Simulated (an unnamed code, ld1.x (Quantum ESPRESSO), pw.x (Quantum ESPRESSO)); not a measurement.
## From atom to crystal: ultrasoft potential for strontium

| Property | Result |
| --- | --- |
| Element | Sr |
| Generator | ld1.x (Quantum ESPRESSO) 7.5 |
| Type | ultrasoft |
| Functional | PBE |
| Relativity | scalar-relativistic |
| Frozen core | [Ar] 3d10 |
| Valence charge | 10 |
| Reference configuration | 4s2 4p6 4d0 5s2 5p0 |
| Partial waves | 4s (bound): rcut 1.75, rcutus 1.85 bohr; 5s (bound): rcut 1.75, rcutus 1.85 bohr; 4p (bound): rcut 2.20, rcutus 2.70 bohr; 5p (bound, empty): rcut 2.20, rcutus 2.70 bohr; 4d (bound, empty): rcut 1.80, rcutus 2.10 bohr; 4d channel at 4.7 Ry: rcut 1.80, rcutus 2.10 bohr |
| Local potential | all-electron potential smoothed inside 1.85 bohr (lloc = -1) |
| Core correction | a·sin(br)/r model core inside 0.90 bohr |
| Augmentation charge | PSQ, inside the norm-conserving radii |

Atomic tests: configuration tests: 1 of 7 tests not solved or not reliable; lowest eigenvalue of the overlap operator: -0.43 (p channel); it is negative, so in a basis up to 400 Ry S is not positive definite; density cutoff estimated by the generator: 130 Ry.

Crystal test: bcc Sr in pw.x 7.5, no spin, 10³ k-points, Fermi–Dirac smearing 0.01 Ry, cutoffs 40/320 Ry. The lattice is a test structure that the element need not adopt, and mesh and smearing are coarse.

pw.x input:

```
&control
  calculation='scf', prefix='x', pseudo_dir='./', outdir='./tmp', tstress=.true., disk_io='none'
/
&system
  ibrav=0, nat=1, ntyp=1, ecutwfc=40, ecutrho=320, nbnd=12,
  occupations='smearing', smearing='fd', degauss=0.01
/
&electrons
  conv_thr=1e-09, mixing_beta=0.4, electron_maxstep=70
/
ATOMIC_SPECIES
Sr 1.0 Sr.UPF
CELL_PARAMETERS angstrom
  -2.38968373 2.38968373 2.38968373
  2.38968373 -2.38968373 2.38968373
  2.38968373 2.38968373 -2.38968373
ATOMIC_POSITIONS crystal
Sr 0.0000 0.0000 0.0000
K_POINTS automatic
10 10 10 0 0 0
```

```bash
pw.x < Sr.scf.in > Sr.scf.out
```

Task: How does the run end?

Result: Failed (cdiaghg: S matrix not positive definite). The atomic test gives a lowest overlap eigenvalue of -0.43 in the p channel. The ghost test of this file was not conclusive. Its overlap operator is not positive definite. Atomic configuration tests: 1 of 7 tests not solved or not reliable. The log shows:

```
Message from routine setup:
     using ibrav=0 with symmetry is DISCOURAGED, use correct ibrav instead
     lattice parameter (alat)  =       7.8217  a.u.
     unit-cell volume          =     368.3646 (a.u.)^3
     number of electrons       =        10.00
     number of Kohn-Sham states=           12
     kinetic-energy cutoff     =      40.0000  Ry
     charge density cutoff     =     320.0000  Ry
     scf convergence threshold =      1.0E-09
     Exchange-correlation= PBE
     number of k points=    47  Fermi-Dirac smearing, width (Ry)=  0.0100
     iteration #  1     ecut=    40.00 Ry     beta= 0.40
     Error in routine cdiaghg (48):
     S matrix not positive definite
```
